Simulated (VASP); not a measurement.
A run of VASP 6.6.1 is set up as follows.

File INCAR:

```
SYSTEM = MgSe3
PREC = Accurate ; ENCUT = 520
EDIFF = 1E-7 ; ISMEAR = -1
SIGMA = 0.05 ; LREAL = .False.
LASPH = .True. ; NELM = 80
ALGO = Normal ; ISIF = 2
LWAVE = .False. ; LCHARG = .False.
GGA = PE ; NBANDS = 18
```

The input KPOINTS:

```
regular mesh
0
Gamma
  6 6 8
  0 0 0
```

POSCAR

```
MgSe3
1.0
    5.4937900000      0.0000000000      0.0000000000
   -2.7469000000      4.7577600000      0.0000000000
    0.0000000000      0.0000000000      3.5852900000
Mg Se
1 3
Direct
   -0.0137260000     -0.0027550000     -0.0192260000
    0.5042930000      0.0060090000      0.5015860000
   -0.0015760000      0.4984100000      0.4974200000
    0.4962400000      0.4921880000      0.4967260000
```

Potentials or basis: VASP PAW PBE potentials, release 64 (Mg, Se).

The run is started by

```sh
$ cat potpaw_PBE.64/Mg/POTCAR potpaw_PBE.64/Se/POTCAR > POTCAR
$ mpirun -np 1 vasp_std > vasp.out
```

Task: What does it give for the largest force?

Result: 0.294 eV/Å.

Task: What does it give for the band gap on the k mesh?

Result: None (metal or under the smearing width).

Forces in eV/Å, atoms in the order of the input:
```
Mg  -0.090 -0.010 -0.003
Se   0.133 -0.263  0.002
Se   0.133  0.197  0.000
Se  -0.176  0.075  0.000
```

The PBE single point behind this (4 atoms in its input) needed 95 s of wall time on one MPI rank of Intel Xeon 6975P-C (Granite Rapids). The host was shared with other jobs, which can slow a run.
